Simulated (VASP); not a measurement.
# MgI₂: excitons by G0W0 and the Bethe-Salpeter equation

MgI₂, sheet, 3 atoms in the cell. PBE, G0W0 and BSE; PAW potentials I_GW, Mg_GW (PBE set).

GW step before the BSE: G0W0; Vacuum (Å): 20.

## Input

INCAR.step1:
```
  PREC = Accurate
  ENCUT = 200
  ISMEAR = 0
  SIGMA = 0.02
  EDIFF = 1E-8
  LASPH = T
  KPAR = 4
  LWAVE = T
  LCHARG = F
```

INCAR.step2, as INCAR.step1 but for:
```
- EDIFF = 1E-8
+ EDIFF = 1E-7
+ ALGO = Exact
+ NELM = 1
+ LOPTICS = T
+ ISTART = 1
+ NBANDS = 128
+ NEDOS = 2000
```

INCAR.step3:
```
  PREC = Accurate
  ENCUT = 200
  ISMEAR = 0
  SIGMA = 0.02
  LASPH = T
  KPAR = 4
  LWAVE = T
  LCHARG = F
  ALGO = EVGW0
  NELMGW = 1
  ISTART = 1
  NBANDS = 128
  ENCUTGW = 80
  NOMEGA = 48
  NBANDSGW = 28
  PRECFOCK = Fast
```

INCAR.step4:
```
  PREC = Accurate
  ENCUT = 200
  ISMEAR = 0
  SIGMA = 0.02
  LASPH = T
  KPAR = 4
  LWAVE = F
  LCHARG = F
  ALGO = BSE
  NBANDS = 128
  NBANDSO = 4
  NBANDSV = 6
  IBSE = 2
  NBSEEIG = 4
  ENCUTGW = 80
  PRECFOCK = Fast
  ANTIRES = 0
  OMEGAMAX = 25
  CSHIFT = 0.15
  NOMEGA = 1000
  ISTART = 1
```

KPOINTS:
```
Automatic mesh
0
Gamma
  11 11 1
  0 0 0
```

POSCAR:
```
MgI2
1.0
    4.1400000000      0.0000000000      0.0000000000
    6.2100000000      3.5853451717      0.0000000000
    0.0000000000      0.0000000000     23.4400000017
I Mg
2 1
Direct
    0.0000000000      0.0000000000      0.4266211604
    0.0000000002      0.3333333332      0.5733788396
    0.0000000001      0.6666666666      0.5000000000
```

Commands (each step's output is kept before the next begins):
```
cat potpaw_PBE.64/I_GW/POTCAR potpaw_PBE.64/Mg_GW/POTCAR > POTCAR
cp INCAR.step1 INCAR
mpirun -np 4 vasp_std > vasp.out
cp INCAR.step2 INCAR
mpirun -np 4 vasp_std > vasp.out
cp INCAR.step3 INCAR
mpirun -np 4 vasp_std > vasp.out
cp INCAR.step4 INCAR
mpirun -np 4 vasp_std > vasp.out
```

## Result

- First bright excitation (eV): 5.01
- First excitation (eV): 4.92
- Binding of the first excitation (eV): 1.113
- Direct quasiparticle gap on the mesh (eV): 6.03
- Direct Kohn-Sham gap on the mesh (eV): 3.95

Light absorbed by the sheet at normal incidence, to first order:

| Energy (eV) | Share (%) |
|---|---|
| 1.0 | 0.0 |
| 1.5 | 0.0 |
| 2.0 | 0.0 |
| 2.5 | 0.1 |
| 3.0 | 0.1 |
| 3.5 | 0.3 |
| 4.0 | 0.5 |
| 4.5 | 1.7 |
| 5.0 | 16.6 |
| 5.5 | 14.3 |
| 6.0 | 21.6 |
| 6.5 | 16.1 |
| 7.0 | 9.6 |
| 7.5 | 15.9 |
| 8.0 | 11.1 |
| 8.5 | 7.8 |
| 9.0 | 5.1 |
| 9.5 | 3.8 |
| 10.0 | 2.1 |

Lowest excitations:

| Energy (eV) | Strength as printed |
|---|---|
| 4.919 | 0 |
| 4.977 | 0 |
| 4.977 | 0 |
| 5.012 | 44.3 |
| 5.012 | 44.3 |
| 5.197 | 0 |
| 5.197 | 0 |
| 5.324 | 0 |

Make-up of the lowest excitation on this mesh:

| k point | From band | To band | Share |
|---|---|---|---|
| -1.000 -1.455 0.000 | 8 | 9 | 0.06 |
| 1.000 1.455 0.000 | 8 | 9 | 0.06 |
| -0.545 -1.545 0.000 | 8 | 9 | 0.06 |
| 0.545 1.545 0.000 | 8 | 9 | 0.06 |
| -0.455 0.091 0.000 | 8 | 9 | 0.06 |
| 0.455 -0.091 0.000 | 8 | 9 | 0.06 |

The lowest pair of one-particle levels lies at 6.032 eV and the first excitation at 4.919 eV, 1.113 eV lower.

Half of the first excitation's weight sits on 12 of 2904 pairs.

Limits: The Coulomb interaction isn't cut off between the sheet's copies, so the quasiparticle gap and the binding go on moving with the vacuum; bands, mesh and cutoff of the G0W0 step are small, so absolute energies aren't converged; the pairs hold 4 valence and 6 conduction bands, and what lies beyond is missing from ε.

VASP 6.6.1 took 2905 s on 4 cores (AMD EPYC 7R43 (Zen 3)), a shared host.
